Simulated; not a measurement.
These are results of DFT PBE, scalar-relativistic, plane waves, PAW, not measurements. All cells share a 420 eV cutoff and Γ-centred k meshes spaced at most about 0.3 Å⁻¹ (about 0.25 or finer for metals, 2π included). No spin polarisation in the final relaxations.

These are static total energies at zero pressure. All come from trial cells, and lower structures may exist.

Question: These unrelaxed guesses for MgCd₂Te₃ are each relaxed within their symmetry. Order them by the energy at which they end, lowest first.
A.

```xyz
12
Lattice="4.3044 0.0000 0.0000 -2.1522 3.7278 0.0000 0.0000 0.0000 21.0267" Properties=species:S:1:pos:R:3 pbc="T T T"
Mg    0.0000    0.0000    1.7522
Mg    0.0000    0.0000   19.2745
Cd    0.0000    0.0000    8.7611
Cd    0.0000    0.0000   15.7701
Cd    0.0000    0.0000    5.2567
Cd    0.0000    0.0000   12.2656
Te    0.0000    2.4852    0.0000
Te    0.0000    2.4852    7.0089
Te    0.0000    2.4852   14.0178
Te    2.1522    1.2426    3.5045
Te    2.1522    1.2426   10.5134
Te    2.1522    1.2426   17.5223
```

B.

```xyz
6
Lattice="4.3003 0.0000 0.0000 -2.1502 3.7242 0.0000 0.0000 0.0000 10.5336" Properties=species:S:1:pos:R:3 pbc="T T T"
Mg    2.1502    1.2414    3.5112
Cd    0.0000    0.0000    0.0000
Cd    0.0000    2.4828    7.0224
Te    0.0000    0.0000    7.9002
Te    0.0000    2.4828    4.3890
Te    2.1502    1.2414    0.8778
```

Answer: B (ends in P3m1, 0 meV/atom), A (ends in P-6m2, 155 meV/atom).

Spin–orbit coupling, which can matter for Te, is left out. With atoms moved at random, P3m1 came back. Other cells relaxed within their symmetry can be saddle points. Some structure types and database cells were kept out of the candidates from the start, so a known form may be missing.

Timing: of two of the runs behind this (PBE cell relaxation; inputs of 6 to 12 atoms), the shorter took 1.8 min of wall time and the longer 18 min, on one thread of Arm Neoverse V1. Launch command: `dft run input.yaml --threads 1 --pin off --max-ram 2560MiB --backend cpu --events-out ev --progress --plain --runs-dir out`. The hosts were shared, and the program was a development build.
